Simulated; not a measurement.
Free-standing sheet of ZnSe (a trial structure of the honeycomb type), cell area 14.311 Å²:

```
Zn Se
1.0
     4.06505    0.00000    0.00000
    -2.03252    3.52044    0.00000
     0.00000    0.00000   28.00000
Zn Se
1 1
Direct
  0.33333 0.66667 0.50461
  0.66667 0.33333 0.49539
```

These are results of an electronic-structure code, DFT PBE+D3(BJ), scalar-relativistic, plane waves, PAW, not measurements. Plane waves to 420 eV, a k mesh through Γ of 12×12×1 on the computed 2-atom cell and Gaussian smearing (0.02 eV); no spin polarisation. No periodic images along c.

In an external field along +c, atoms held, its energy changes by -12.973 meV a cell at +0.2 V/Å and by 4.168 meV at −0.2 V/Å.

**Question.** What dipole and polarisability along c does the sheet have?

**Answer.** ΔE = −pF − αF²/2. The odd part gives p = −[ΔE(+F) − ΔE(−F)]/(2F) = 0.0429 e·Å a cell (0.206 D; the two faces differ). The even part gives α = −[ΔE(+F) + ΔE(−F)]/F² = 0.2201 e·Å²/V.

**Question.** What thickness does that polarisability stand for?

**Answer.** α/(ε0·A) = 0.2201 × 180.95/14.311 = 2.78 Å. For a slab of thickness t and dielectric constant ε this equals t(1 − 1/ε), so it is the thickness over which the sheet would screen the field wholly.

**Question.** Predict the energy change at +0.35 V/Å.

**Answer.** −p·0.35 − α·0.35²/2 = -28.48 meV; the calculation gives -28.48 meV, so the response is still linear.

Wall-clock times with 2 atoms in the input: PBE+D3(BJ) single point (3 runs), 21 to 22 s each; PBE+D3(BJ) cell relaxation, 97 s. They ran on one thread of Arm Neoverse V2. Launch command: `dft run input.yaml --threads 1 --pin off --max-ram 2560MiB --backend cpu --events-out ev --progress --plain --runs-dir out`. This isn't a like-for-like benchmark. The hosts were shared with other jobs. The program was a development build.
